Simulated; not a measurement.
Computed Hubbard U of KYbS$_{2}$ under several protocols (linear response)

Space group R-3m:H (No. 166). a = 3.980 Å, b = 3.980 Å, c = 21.610 Å, α = 90.00°, β = 90.00°, γ = 120.00°
| atom | site | symmetry | x | y | z |
| --- | --- | --- | --- | --- | --- |
| K | 3b | -3m | 0.6667 | 0.3333 | 0.8333 |
| Yb | 3a | -3m | 0.0000 | 0.0000 | 0.0000 |
| S | 6c | 3m | 0.3333 | 0.6667 | 0.9332 |

Plane waves and PAW, scalar-relativistic (no spin–orbit coupling), 8×8×8 k-mesh, space group R-3m; spin: collinear, parallel start. U acts on the Yb 4f shell and is computed by perturbation theory on the q mesh given, once.

Problem. Which U does each protocol give?

Solution. 
| functional | mode | start | q mesh | projectors | cutoff (eV) | U (eV) | occupation in the last response cycle | gap with U | largest moment with U (μB) |
| --- | --- | --- | --- | --- | --- | --- | --- | --- | --- |
| PBE | one shot | U = 0 | 2×2×2 | all electron orthogonalised atomic | 420 | Yb 4f: 6.84 | 13.40 | 0.45 eV | 0.94 |
| PBE | one shot | U = 0 | 1×1×1 | all electron orthogonalised atomic | 420 | Yb 4f: 5.75 | 13.40 | 0.09 eV | 0.88 |

With all else alike, changing the q mesh from 2×2×2 to 1×1×1 moves U by -1.09 eV. The values for Yb 4f spread over 1.1 eV, so a U holds for its own protocol alone. Of 5 runs of this kind 3 are left out: 3 didn't converge.

Caveats: U still moves with the q mesh, and no finer one shows it settled; near a full or half-full shell U depends strongly on the state from which it is measured; only parallel moments were run, and the real order may differ.

Time and hardware: of two timed runs behind this (inputs of 4 atoms), the shorter took 2.2 min of wall time and the longer 4.5 min, on 4 threads of Arm Neoverse V2. Launch command: `dft run input.yaml --threads 4 --pin off --max-ram 6144MiB --backend cpu --events-out ev --progress --plain --runs-dir out`. The hosts were shared with other jobs. The program was a development build.
